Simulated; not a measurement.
Level of theory: DFT PBE, scalar-relativistic, plane waves, PAW, and for the lanthanide a 4f-in-core norm-conserving potential. Several structures of Pr₄O were relaxed, and the powder pattern of one of them was computed from 10° to 70° in 2θ (λ = 1.5406 Å; lines under 1 % are left out).

Cu Kα1 powder pattern (kinematic, no thermal factors).
```json
{"2θ (°)": "29.87", "relative intensity": "100"}
{"2θ (°)": "34.63", "relative intensity": "57"}
{"2θ (°)": "49.78", "relative intensity": "40"}
{"2θ (°)": "59.14", "relative intensity": "43"}
{"2θ (°)": "62.05", "relative intensity": "14"}
```

Problem. Which structure gives it?
A.

```cif
data_structure
_symmetry_space_group_name_H-M 'Pm-3m'
_symmetry_Int_Tables_number 221
_cell_length_a 5.1768
_cell_length_b 5.1768
_cell_length_c 5.1768
_cell_angle_alpha 90.000
_cell_angle_beta 90.000
_cell_angle_gamma 90.000
_cell_volume 138.74
loop_
_atom_site_label
_atom_site_type_symbol
_atom_site_symmetry_multiplicity
_atom_site_Wyckoff_symbol
_atom_site_fract_x
_atom_site_fract_y
_atom_site_fract_z
_atom_site_occupancy
Pr1 Pr 3 c 0.00000 0.50000 0.50000 1
Pr2 Pr 1 a 0.00000 0.00000 0.00000 1
O1 O 1 b 0.50000 0.50000 0.50000 1
```

B.

```cif
data_structure
_symmetry_space_group_name_H-M 'Im-3m'
_symmetry_Int_Tables_number 229
_cell_length_a 6.4633
_cell_length_b 6.4633
_cell_length_c 6.4633
_cell_angle_alpha 90.000
_cell_angle_beta 90.000
_cell_angle_gamma 90.000
_cell_volume 270.00
loop_
_atom_site_label
_atom_site_type_symbol
_atom_site_symmetry_multiplicity
_atom_site_Wyckoff_symbol
_atom_site_fract_x
_atom_site_fract_y
_atom_site_fract_z
_atom_site_occupancy
Pr1 Pr 8 c 0.25000 0.25000 0.25000 1
O1 O 2 a 0.00000 0.00000 0.00000 1
```

C.

```cif
data_structure
_symmetry_space_group_name_H-M 'P-43m'
_symmetry_Int_Tables_number 215
_cell_length_a 5.4962
_cell_length_b 5.4962
_cell_length_c 5.4962
_cell_angle_alpha 90.000
_cell_angle_beta 90.000
_cell_angle_gamma 90.000
_cell_volume 166.03
loop_
_atom_site_label
_atom_site_type_symbol
_atom_site_symmetry_multiplicity
_atom_site_Wyckoff_symbol
_atom_site_fract_x
_atom_site_fract_y
_atom_site_fract_z
_atom_site_occupancy
Pr1 Pr 4 e 0.24273 0.24273 0.24273 1
O1 O 1 a 0.00000 0.00000 0.00000 1
```

D.

```cif
data_structure
_symmetry_space_group_name_H-M 'P4/mmm'
_symmetry_Int_Tables_number 123
_cell_length_a 6.5503
_cell_length_b 6.5503
_cell_length_c 3.2755
_cell_angle_alpha 90.000
_cell_angle_beta 90.000
_cell_angle_gamma 90.000
_cell_volume 140.54
loop_
_atom_site_label
_atom_site_type_symbol
_atom_site_symmetry_multiplicity
_atom_site_Wyckoff_symbol
_atom_site_fract_x
_atom_site_fract_y
_atom_site_fract_z
_atom_site_occupancy
Pr1 Pr 4 k 0.74276 0.74276 0.50000 1
O1 O 1 c 0.50000 0.50000 0.00000 1
```

Solution. A. Its strongest line, at 2θ = 29.87°, has d = λ/(2 sin θ) = 2.989 Å and is the (1 1 1) reflection of the conventional Pm-3m cell with a = 5.177 Å. The others have their strongest lines at 27.6° (B); 28.1° (C); 27.2° (D).

The cells needn't be stable.

The lanthanide is trivalent by construction, without f bands, f moments or other valences.
